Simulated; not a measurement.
Runs of the program on CuO. It takes space group Pm-3m (No. 221, cubic). The conventional cell has a = 2.553 Å, b = 2.553 Å, c = 2.553 Å, α = 90.00°, β = 90.00°, γ = 90.00°. Around Cu (site symmetry m-3m) lie 8 O at 2.21 Å. O (site symmetry m-3m) has 8 Cu at 2.21 Å as nearest neighbours. Measurements of this composition are mostly on another form, of space group No. 15.

```csv
task,level,potentials or basis,cell,k mesh,cutoff (eV),smearing,phonons,basis error allowed,mesh quality,gap on the mesh (eV),pressure (GPa)
relaxation of cell and atoms,PBE,"all-electron LAPW, scalar-relativistic",relaxed,8 × 8 × 8,-,fermi-dirac 0.05 eV,-,0.002 eV/atom,coarse,-,0.0
single point,PBE,"all-electron LAPW, scalar-relativistic",as given,6 × 6 × 6,309,fermi-dirac 0.03 eV,-,0.002 eV/atom,coarse,none,21.0
density of states,PBE,all-electron PAW datasets made for the crystal,as given,10 × 10 × 10,400,fermi-dirac 0.05 eV,-,-,not flagged,none,(a)
phonons,PBEsol,all-electron PAW datasets made for the crystal,as given,10 × 10 × 10,450,fermi-dirac 0.05 eV,method dfpt,-,not flagged,none,-
phonons,PBE,"all-electron LAPW, scalar-relativistic",as given,10 × 10 × 10,331,fermi-dirac 0.05 eV,-,0.002 eV/atom,not flagged,none,-
```

Alike in all rows: no spin polarisation.

Fill in the values left out.

(a) 20.8.

Caveats: some runs use coarse meshes; the run has no spin polarisation; an odd number of electrons without spin polarisation forces a metal (some runs); a magnetic or distorted state may lie lower (some runs); semilocal functionals often make such compounds metallic where correlation or magnetic order opens a gap, which also shifts bond lengths (some runs); the k mesh is thin for a metal, which can move the energy by tens of meV per atom (some runs); so large a pressure means that the cell lies far from this level's equilibrium, or that cutoff or potentials fall short (some runs); the program warned that the printed levels may be off, so bands, gaps and densities of states are rough (some runs).

A k mesh can miss the band edges.

A gap of «none» marks a metal or a gap under the smearing width.

Not every run made on this cell is shown here.

Cost: 5 timed runs behind this needed 5.3 s to 5 min of wall time each (median 33 s), on one thread of Arm Neoverse V2 or Intel Xeon at 2.5 GHz (Skylake/Cascade Lake). Of these: PBE single point (2 atoms), 5.3 s; PBE cell relaxation (2 atoms), 33 s; PBE phonon run, 76 s; PBEsol phonon run, 5 min. Launch command: `dft run input.yaml --threads 1 --pin off --max-ram 3072MiB --backend cpu --events-out ev --progress --plain --runs-dir out`. This isn't a like-for-like benchmark. The hosts were shared, and the program was a development build.
